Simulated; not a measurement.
# B: rattling a relaxed structure

The cell was found from a structure generator's guess, not taken from experiment.

Method: DFT PBE, scalar-relativistic, plane waves, PAW. Plane waves to 420 eV, a k mesh through Γ of 24×24×12 on the computed 3-atom cell and Gaussian smearing (0.10 eV); no spin polarisation.

The cell below (3 atoms, space group P6_222 (No. 180)) is relaxed within its symmetry.

```
B
1.0
     2.52170    0.00000    0.00000
    -1.26085    2.18385    0.00000
     0.00000    0.00000    3.84848
B
3
Direct
  0.00000 0.50000 0.66667
  0.50000 0.50000 0.33333
  0.50000 0.00000 0.00000
```

For the test a repeat of it with 6 atoms (edges 2.52, 2.52, 7.70 Å) was strained at random (σ = 1.5 % a component), the atoms were moved at random (σ = 0.05 Å), and all was relaxed again on a coarse 12×12×4 mesh (in the run’s order of axes) with 0.20 eV smearing, with no symmetry imposed.

**Question.** Is the structure stable against such a distortion?

**Answer.** It doesn't return. The energy falls by 502 meV/atom on that mesh, the volume changes by 1.5 %, and the end has space group Cmmm (No. 65) at a loose tolerance. Relaxed again on a 22×22×16 mesh with 0.10 eV smearing, the new structure lies 500 meV/atom below the first (mesh in the axes of the run's cell; the cell below is made exact in the group named). Space group Cmmm (No. 65), orthorhombic, a = 2.291 Å, b = 6.529 Å, c = 2.885 Å. B on a site of symmetry m2m is surrounded by 2 B at 1.71 Å and 3 B at 1.82–1.85 Å; around B on a site of symmetry mmm lie 4 B at 1.71 Å.

```cif
data_structure
_symmetry_space_group_name_H-M 'Cmmm'
_symmetry_Int_Tables_number 65
_cell_length_a 2.2906
_cell_length_b 6.5294
_cell_length_c 2.8847
_cell_angle_alpha 90.000
_cell_angle_beta 90.000
_cell_angle_gamma 90.000
_cell_volume 43.14
loop_
_atom_site_label
_atom_site_type_symbol
_atom_site_symmetry_multiplicity
_atom_site_Wyckoff_symbol
_atom_site_fract_x
_atom_site_fract_y
_atom_site_fract_z
_atom_site_occupancy
B1 B 4 i 0.50000 0.64148 0.00000 1
B2 B 2 d 0.00000 0.00000 0.50000 1
```

Wall time of the runs, where recorded: PBE single point (6 atoms), 2 s; PBE cell relaxation (3 runs, 3 to 6 atoms), 22 s to 6.4 min each. They ran on one thread of Intel Xeon Platinum 8488C (Sapphire Rapids). Launch command: `dft run input.yaml --threads 1 --pin off --max-ram 2560MiB --backend cpu --events-out ev --progress --plain --runs-dir out`. The times give a sense of scale, and aren't a controlled comparison. The hosts were shared with other jobs. The program was a development build.
